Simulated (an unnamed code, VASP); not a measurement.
**Two plane-wave programs on TiB2**

```xyz
3
Lattice="2.4297 -1.5196 0.0000 2.4297 1.5196 0.0000 -0.1381 0.0000 4.2901" Properties=species:S:1:pos:R:3 pbc="T T T"
Ti    0.0000    0.0000    0.0000
B     1.5479    0.0000    3.1640
B     3.1734    0.0000    1.1261
```

Change from the starting cell: species swapped into the Bi2Pt type (C2/m, No. 12).

Alike in both runs: task relaxation of cell and atoms; functional PBE; k mesh 7 × 7 × 5; occupations gaussian, width 0.2 eV; no spin polarisation.

|  | VASP | unnamed code |
| --- | --- | --- |
| version | VASP 6.6.1 | unnamed code |
| potentials or method | VASP PAW PBE potentials, release 64 (Ti_sv, B) | scalar-relativistic, plane waves, PAW |
| plane-wave cutoff (eV) | 600 | 420 |
| valence electrons in the cell | 18 | 18 |

```csv
,VASP,unnamed code,unnamed code less VASP
"gap on the k mesh at the Fermi level, each at its own relaxed structure (eV)",none,none,-
relaxed volume (Å³/atom),8.59,8.56,-0.039
relaxed cell length with the largest relative difference (Å),3.227,3.218,-0.0089
energy change over the relaxation (meV/atom),-2757,-2759,-2.7
```

A gap of «none» marks a metal or a gap that the smearing closes.

Caveats: the volume moved by over 15 %.

Run times:

|  | VASP | unnamed code |
| --- | --- | --- |
| wall time | not given | 24 s |
| run on | 1 core | 1 thread |
| processor | Intel Xeon Platinum 8488C (Sapphire Rapids) | Arm Neoverse V1 |
| launch command | `mpirun -np 1 vasp_std > vasp.out` | `dft run input.yaml --threads 1 --pin off --max-ram 2560MiB --backend cpu --events-out ev --progress --plain --runs-dir out` |

Each time is that of a single run on a shared host, so it is rough. The unnamed code's time covers its whole relaxation, of 10 steps. The unnamed code was a development build.
